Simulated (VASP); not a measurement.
# PbSe: surface energy

PbSe, slab, 12 atoms in the cell. PBE; PAW potentials Pb_d, Se (PBE set).

Crystal: PbSe, Fm-3m; Vacuum (Å): 12; k-point spacing in the plane (1/Å): 0.35; Face: (1 0 0); Atomic planes: 6; Free planes on each face: all; Starting cell: bulk cell relaxed first with the same functional.

## Input

INCAR.step1:
```
SYSTEM = PbSe
PREC = Accurate
ENCUT = 360
EDIFF = 1E-7
ISMEAR = 0
SIGMA = 0.05
LREAL = .False.
LASPH = .True.
ALGO = Normal
NELM = 120
LWAVE = .False.
LCHARG = .False.
GGA = PE
KPAR = 4
```

INCAR.step3, as INCAR.step1 but for:
```
+ LVHAR = .True.
+ LVACPOTAV = .True.
+ LDIPOL = .True.
+ IDIPOL = 3
+ DIPOL = 0.5 0.5 0.5
+ IBRION = 2
+ NSW = 80
+ EDIFFG = -0.005
+ ISIF = 2
```

KPOINTS.step1:
```
Automatic mesh
0
Gamma
  5 5 17
  0 0 0
```

KPOINTS.step2:
```
Automatic mesh
0
Gamma
  5 5 1
  0 0 0
```

POSCAR.step1:
```
PbSe
1.0
    4.3897562888      0.0000000000      0.0000000000
    0.0000000000      4.3897562888      0.0000000000
    2.1948781444      2.1948781444      3.1040264396
Pb Se
1 1
Direct
    0.0000000000      0.0000000000      0.0000000000
    0.5000000000      0.5000000000      0.0000000000
```

POSCAR.step2:
```
PbSe
1.0
    4.3897562888      0.0000000000      0.0000000000
    0.0000000000      4.3897562888      0.0000000000
    0.0000000000      0.0000000000     27.5201321969
Pb Se
6 6
Direct
    0.2500000000      0.2500000000      0.2180222085
    0.7500000000      0.7500000000      0.3308133250
    0.2500000000      0.2500000000      0.4436044417
    0.7500000000      0.7500000000      0.5563955583
    0.2499999999      0.2499999999      0.6691866750
    0.7499999999      0.7499999999      0.7819777915
    0.7500000000      0.7500000000      0.2180222085
    0.2500000000      0.2500000000      0.3308133250
    0.7500000000      0.7500000000      0.4436044417
    0.2500000000      0.2500000000      0.5563955583
    0.7499999999      0.7499999999      0.6691866750
    0.2499999999      0.2499999999      0.7819777915
```

Commands (each step's output is kept before the next begins):
```
cat potpaw_PBE.64/Pb_d/POTCAR potpaw_PBE.64/Se/POTCAR > POTCAR
cp INCAR.step1 INCAR
cp KPOINTS.step1 KPOINTS
cp POSCAR.step1 POSCAR
mpirun -np 4 vasp_std > vasp.out
rm WAVECAR CHG
cp KPOINTS.step2 KPOINTS
cp POSCAR.step2 POSCAR
mpirun -np 4 vasp_std > vasp.out
rm WAVECAR CHG
cp INCAR.step3 INCAR
mpirun -np 4 vasp_std > vasp.out
```

## Result

- Surface energy (J/m²): 0.17
- Surface energy, atoms not relaxed (J/m²): 0.23

Ionisation potential: 4.63 eV on both faces.

Electron affinity: 3.44 eV on both faces.

Spacings from the top against the bulk: -5.9 %, +5.6 %, -3.3 %.

Limits: The face is cut as in the bulk; no reconstruction is tried; spin-orbit coupling, left out here, moves the band edges of Pb compounds by some tenths of an eV; band edges are those on the mesh, and even and odd meshes hold different points.

VASP 6.6.1 took 1906 s on 4 cores (Intel Xeon Platinum 8259CL @ 2.50GHz (Skylake/Cascade Lake)), a shared host.
